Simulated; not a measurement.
**Ta3N5 at a changed volume: Ta-181 nuclear quadrupole resonance**

Cell: a measured structure from the Crystallography Open Database (COD), relaxed with PBE at fixed cell and then changed (volume scaled by 1.06, ions relaxed).

Space group Cmcm (No. 63); a = 3.9624, b = 10.4121, c = 10.4637 Å.

```
site  Wyckoff  site symmetry       x       y       z
 Ta1       4c            m2m  0.5000  0.6983  0.2500
 Ta3       8f            m..  0.5000  0.6332  0.5591
  N7       4c            m2m  0.5000  0.2618  0.2500
  N9       8f            m..  0.5000  0.5471  0.1180
 N13       8f            m..  0.5000  0.8083  0.0749
```

One atom of each set is listed; the run and its k-mesh use a cell of 16 atoms with edges of 5.57, 5.57, 10.46 Å.

Method: Kohn–Sham DFT, PBE, plane waves and PAW, scalar-relativistic, 420 eV cutoff, Γ-centred 8×8×3 k-points, Fermi–Dirac smearing 0.02 eV.

Ta-181: I = 7/2, Q = 3170 mb (year-2017 value). Static lattice, zero field.

Task: At which frequencies do the Ta-181 NQR lines lie?

Result: For I = 7/2 and η = 0 the lines are |C_Q|/14 times 1, 2 and 3; η shifts the lowest up most. At large η the states mix, and weaker lines appear at sums of the main ones; lines under 5 % of the strongest are left out.

| site | atoms | V_zz (10²¹ V/m²) | C_Q (MHz) | η | line frequencies (MHz) |
| --- | --- | --- | --- | --- | --- |
| Ta1 | 2 | -9.86 | -755 | 0.35 | 73.4, 102.7, 159.9, 176.1 |
| Ta3 | 4 | 9.14 | 701 | 0.27 | 61.4, 96.9, 149.1 |

Without spin–orbit coupling the gradients at and beside Ta can be off by some per cent, at some sites by more. With these PAW files V_zz is typically within 2 to 3 % of all-electron values, but misses above 10 % occur on Ta. At this changed cell the PBE pressure is -8 GPa.

Timing: the run behind this (16 atoms in its input) took 45 s of wall time on 4 threads of Arm Neoverse V2, with a peak memory of 1.1 GiB. Command: `dft run input.yaml --threads 4 --pin off --max-ram 8192MiB --backend cpu --events-out ev --progress --plain --runs-dir out`. The host was shared with other jobs. The program was a development build.
